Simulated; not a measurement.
The calculation used DFT PBE, scalar-relativistic, plane waves, PAW. All cells share a 420 eV cutoff and Γ-centred k meshes spaced about 0.3 Å⁻¹ or finer (0.25 for metals, 2π included). No spin polarisation.

A search over trial structures of LiZnF3 gave this relaxed cell.

```
Li Zn F
1.0
     2.59655    1.49912    4.78281
    -2.59655    1.49912    4.78281
     0.00000   -2.99824    4.78281
Li Zn F
2 2 6
Cartesian
  0.0000 0.0000 4.2352
  0.0000 0.0000 10.1132
  0.0000 0.0000 7.1742
  0.0000 0.0000 0.0000
  0.8527 -1.3734 8.4667
  0.7630 1.4252 8.4667
  1.6157 0.0518 5.8818
  -1.6157 -0.0518 8.4667
  -0.8527 1.3734 5.8818
  -0.7630 -1.4252 5.8818
```

Task: Is this structure dynamically stable?

Result: As far as tested, yes. The phonons on a 2×2×2 q mesh of the computed 10-atom cell show no imaginary mode. After random moves of the atoms it relaxes back. The optical modes at Γ run from 112 to 460 cm⁻¹ without the long-range field that lifts LO modes in polar insulators, and the highest mode on the mesh lies at 522 cm⁻¹. Li is surrounded by 3 F at 1.92 Å and 3 F at 2.31 Å; around Zn on its first site lie 6 F at 2.07 Å; Zn on its second site is surrounded by 6 F at 2.07 Å; F has 1 Li at 1.92 Å, 2 Zn at 2.07 Å and 1 Li at 2.31 Å.

Wall times, where recorded: PBE cell relaxation (10 atoms), 11 s on 4 threads; PBE phonon run, 22 min on 3 threads. They ran on Arm Neoverse V2. The times give a sense of scale, and aren't a controlled comparison. The hosts were shared, and the program was a development build.
